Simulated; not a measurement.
Level of theory: DFT PBE, scalar-relativistic, plane waves, PAW. Settings: cutoff 420 eV, Γ-centred meshes spaced at most about 0.3 Å⁻¹, and about 0.25 Å⁻¹ or finer for metals (2π included), Gaussian smearing. No spin polarisation.

All energies are static (0 K, no zero-point motion).

Compare these two cells of ZnB₆, each relaxed at this level.

1.

```xyz
7
Lattice="4.1323 0.0000 0.0000 0.0000 4.1323 0.0000 0.0000 0.0000 4.1323" Properties=species:S:1:pos:R:3 pbc="T T T"
Zn    0.0000    0.0000    0.0000
B     0.8222    2.0662    2.0662
B     2.0662    0.8222    2.0662
B     3.3101    2.0662    2.0662
B     2.0662    3.3101    2.0662
B     2.0662    2.0662    0.8222
B     2.0662    2.0662    3.3101
```

2.

```xyz
7
Lattice="4.1885 0.0000 0.0000 0.0000 4.1885 0.0000 0.0000 0.0000 4.2286" Properties=species:S:1:pos:R:3 pbc="T T T"
Zn    2.0943    2.0943    2.7679
B     2.9565    0.0000    2.3506
B     1.2320    0.0000    2.3506
B     0.0000    2.9565    2.3506
B     0.0000    1.2320    2.3506
B     0.0000    0.0000    3.6508
B     0.0000    0.0000    1.0930
```

Question: Which would you expect to be lower, and how large is the difference?

Answer: Cell 2 is lower, by 139 meV/atom. Cell 1 has space group Pm-3m (No. 221), 10.1 Å³/atom and no gap on its mesh; cell 2 has space group P4mm (No. 99), 10.6 Å³/atom and no gap. Counting B atoms around Zn (those within 1.25 times the shortest such distance or 1.15 times the sum of covalent radii; the shortest distance is added where it is long for a bond), cell 1 has Zn 24 from 3.0 Å and cell 2 has Zn 8. Cell 1 and cell 2 both hold B–B bonds in all directions. The lower one is the more open, so pressure narrows the difference. Even the lower one lies +0.22 eV/atom against the reference forms of the elements (uncorrected), so neither is stable at this level. In cell 1, around Zn lie 24 B at 3.04 Å (long contacts); B is surrounded by 1 B at 1.64 Å, 4 B at 1.76 Å, 1 B at 2.49 Å and 4 Zn at 3.04 Å. In cell 2, Zn is surrounded by 8 B at 2.30 Å; B on a site of symmetry m has 5 B at 1.72–1.79 Å and 2 Zn at 2.30 Å; around B on a site of symmetry 4mm lie 1 B at 1.67 Å and 4 B at 1.79 Å; 1 more site not described. Origin: cell 1, invented; cell 2, invented, then shaken at random and relaxed again. Shaken at random and relaxed again, cell 1 falls into cell 2, 139 meV/atom lower, so it is a saddle point or a shallow minimum.

Cells without such a test can be saddle points.
